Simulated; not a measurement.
## WBr4F2: competing structures

Theory: DFT PBE, scalar-relativistic, plane waves, PAW. Settings: cutoff 420 eV, Γ-centred meshes spaced at most about 0.3 Å⁻¹ (2π included), Gaussian smearing. No spin polarisation.

Formation energies are uncorrected and refer to the elements' standard structures at the same level (F₂ as a molecule). The references include crystalline Br.

All energies are static (0 K, no zero-point motion). Larger cells and other orderings weren't all tried, so the list isn't exhaustive. Weakly bound directions are ill-defined at this level, which has no dispersion term (P-1, I4/mmm, P1), and this can change margins and order among such cells. These runs have no spin–orbit coupling, which can matter for W. Kohn–Sham gaps at this level usually fall short of measured ones. The reference form of Br is held partly by dispersion forces, which this level lacks.

Invented guesses were relaxed alike, and ends that match in structure were merged. ΔE counts from the first row. Coordination counts Br or F atoms around W (for each partner element, those within 1.25 times its shortest distance or 1.15 times the sum of covalent radii, where it is the nearest in units of that sum or under 1.3). The ends were matched against large subsets of the Crystallography Open Database and the Materials Project, so a missing match doesn't prove that a structure is unreported.

| # | reached from | type and space group | atoms | Å³/atom | coordination | ΔE (meV/atom) | gap on mesh (eV) | in databases |
| --- | --- | --- | --- | --- | --- | --- | --- | --- |
| 1 | a cell proposed by chemical analogy | P-1 (No. 2) | 7 | 34.3 | W 6 | 0 | 1.00 | no match |
| 2 | a cell proposed by chemical analogy | I4/mmm (No. 139) | 7 | 36.3 | W 6 | 2 | 0.87 | no match |
| 3 | a cell proposed by chemical analogy | P1 (No. 1) | 7 | 36.7 | W 6 | 16 | 1.58 | no match |

The first two are tied within the noise. The first: Space group P-1 (No. 2), triclinic, a = 6.763 Å, b = 6.851 Å, c = 6.881 Å, α = 97.4°, β = 115.4°, γ = 115.4°. W has 2 F at 1.87 Å and 4 Br at 2.47 Å; Br on its first site is surrounded by 1 W at 2.47 Å; around Br on its second site lies 1 W at 2.47 Å; F is surrounded by 1 W at 1.87 Å. Its energy over the elements is −1.225 eV/atom. Whether it is stable depends on the other phases of the system, which aren't compared here. An observed structure of this formula, if there is one, may be missing.

Space group P-1 (No. 2). a = 6.763 Å, b = 6.851 Å, c = 6.881 Å, α = 97.36°, β = 115.40°, γ = 115.42°
```tsv
atom	site	symmetry	x	y	z
W	1a	-1	0.0000	0.0000	0.0000
Br	2i	1	0.1212	0.8271	0.2896
Br	2i	1	0.5361	0.7026	0.8245
F	2i	1	0.0147	0.8026	0.7997
```

The second: Space group I4/mmm (No. 139), tetragonal, a = 7.748 Å, c = 8.469 Å. W is surrounded by 2 F at 1.87 Å and 4 Br at 2.46 Å; Br is surrounded by 1 W at 2.46 Å; F is surrounded by 1 W at 1.87 Å. Counting Br or F atoms around W, the first and the second both have W 6. Cells relaxed within their symmetry can be saddle points.
